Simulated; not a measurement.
Method: DFT PBE, scalar-relativistic, plane waves, PAW. All cells share a 420 eV cutoff and Γ-centred k meshes spaced at most about 0.3 Å⁻¹ (2π included). No spin polarisation.

These are static total energies at zero pressure.

Two relaxed structures of HfZr₃S₈:

A.

Space group P-3m1 (No. 164). a = 3.676 Å, b = 3.676 Å, c = 27.141 Å, α = 90.00°, β = 90.00°, γ = 120.00°
```
atom  site  symmetry       x       y       z
  Zr    1a      -3m.  0.0000  0.0000  0.0000
  Zr    2c       3m.  0.0000  0.0000  0.2492
  Hf    1b      -3m.  0.0000  0.0000  0.5000
   S    2d       3m.  0.6667  0.3333  0.1957
   S    2d       3m.  0.6667  0.3333  0.4471
   S    2d       3m.  0.6667  0.3333  0.6973
   S    2d       3m.  0.6667  0.3333  0.9465
```

B.

Space group P-3m1 (No. 164). a = 7.353 Å, b = 7.353 Å, c = 6.761 Å, α = 90.00°, β = 90.00°, γ = 120.00°
```csv
atom,site,symmetry,x,y,z
Zr,3e,.2/m.,0.0000,0.5000,0.0000
Hf,1a,-3m.,0.0000,0.0000,0.0000
S,2d,3m.,0.3333,0.6667,0.7855
S,6i,.m.,0.3311,0.1655,0.7859
```

Question: Which placement of the atoms is lower in energy, and by how much?

Answer: They are level within the accuracy (under 1 meV/atom apart). The two share one framework of sites and differ in which element sits where. A has Zr and Hf ordered on cadmium iodide sites, space group P-3m1 (No. 164), 26.5 Å³/atom and a gap of 1.12 eV on its mesh; B has Zr and Hf ordered on cadmium iodide sites, space group P-3m1 (No. 164), 26.4 Å³/atom and a gap of 1.12 eV. Counting S atoms around Hf and Zr (those within 1.25 times the shortest such distance or 1.15 times the sum of covalent radii), A and B both have Hf 6, Zr 6. In A, Zr on a site of symmetry -3m is surrounded by 6 S at 2.57 Å; Hf has 6 S at 2.56 Å; S on its first site is surrounded by 3 Zr at 2.57 Å; 4 more sites not described. In B, Zr has 6 S at 2.57–2.58 Å, 4 Zr at 3.68 Å and 2 Hf at 3.68 Å; around Hf lie 6 S at 2.56 Å and 6 Zr at 3.68 Å; S on a site of symmetry 3m is surrounded by 3 Zr at 2.57 Å; 1 more site not described. Both come from invented guesses. Shaken at random and relaxed again, A came back.

No dispersion correction is applied, so the spacing and binding between layers, chains or molecules are poorly described (P-3m1 at 26.5 Å³/atom, P-3m1 at 26.4 Å³/atom), and this can change margins and order among such cells. Spin–orbit coupling, which can matter for Hf, is left out. Kohn–Sham gaps at this level usually fall short of measured ones. Cells without such a test can be saddle points.
